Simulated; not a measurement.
Relaxed sheet of PbF$_{2}$ (a trial structure of the 1H type):

```xyz
3
Lattice="3.7293 0.0000 0.0000 -1.8646 3.2296 0.0000 0.0000 0.0000 32.0000" Properties=species:S:1:pos:R:3 pbc="T T F"
Pb    0.0000    0.0000   16.0000
F     0.0000    2.1531   17.2841
F     0.0000    2.1531   14.7159
```

Level of theory: DFT PBE+D3(BJ), scalar-relativistic, plane waves, PAW. Plane waves to 420 eV, a k mesh through Γ of 9×9×1 on the computed 3-atom cell and Gaussian smearing (0.02 eV); no spin polarisation. The sheet is isolated along c (Coulomb cut-off).

Atoms relax at each strain; stress is positive in compression. Unstrained: gap 3.63 eV, thickness 2.568 Å.

**Question.** How does it respond to biaxial strain of -4, -2, +2, +4, +7 %?

**Answer.**
```json
{"strain (%)": "-4", "ΔE (meV/cell)": "78.3", "σxx (N/m)": "2.72", "σyy (N/m)": "2.72", "gap": "3.26 eV", "thickness (Å)": "2.672"}
{"strain (%)": "-2", "ΔE (meV/cell)": "19.6", "σxx (N/m)": "1.34", "σyy (N/m)": "1.34", "gap": "3.42 eV", "thickness (Å)": "2.613"}
{"strain (%)": "+2", "ΔE (meV/cell)": "17.9", "σxx (N/m)": "-1.18", "σyy (N/m)": "-1.18", "gap": "3.67 eV", "thickness (Å)": "2.529"}
{"strain (%)": "+4", "ΔE (meV/cell)": "71.1", "σxx (N/m)": "-2.22", "σyy (N/m)": "-2.22", "gap": "3.75 eV", "thickness (Å)": "2.498"}
{"strain (%)": "+7", "ΔE (meV/cell)": "200.1", "σxx (N/m)": "-3.01", "σyy (N/m)": "-3.01", "gap": "3.75 eV", "thickness (Å)": "2.488"}
```

Spin-orbit coupling is left out, which matters for the bands of heavy elements. An odd mesh misses points on the zone edge, so a gap read on it can be too wide.

Wall time of the runs with 3 atoms in the input, where recorded: PBE+D3(BJ) cell relaxation, 24 s; PBE+D3(BJ) relaxation (5 runs), 35 to 72 s each. They ran on one thread (processor not recorded). The times give a sense of scale, and aren't a controlled comparison. The program was a development build.
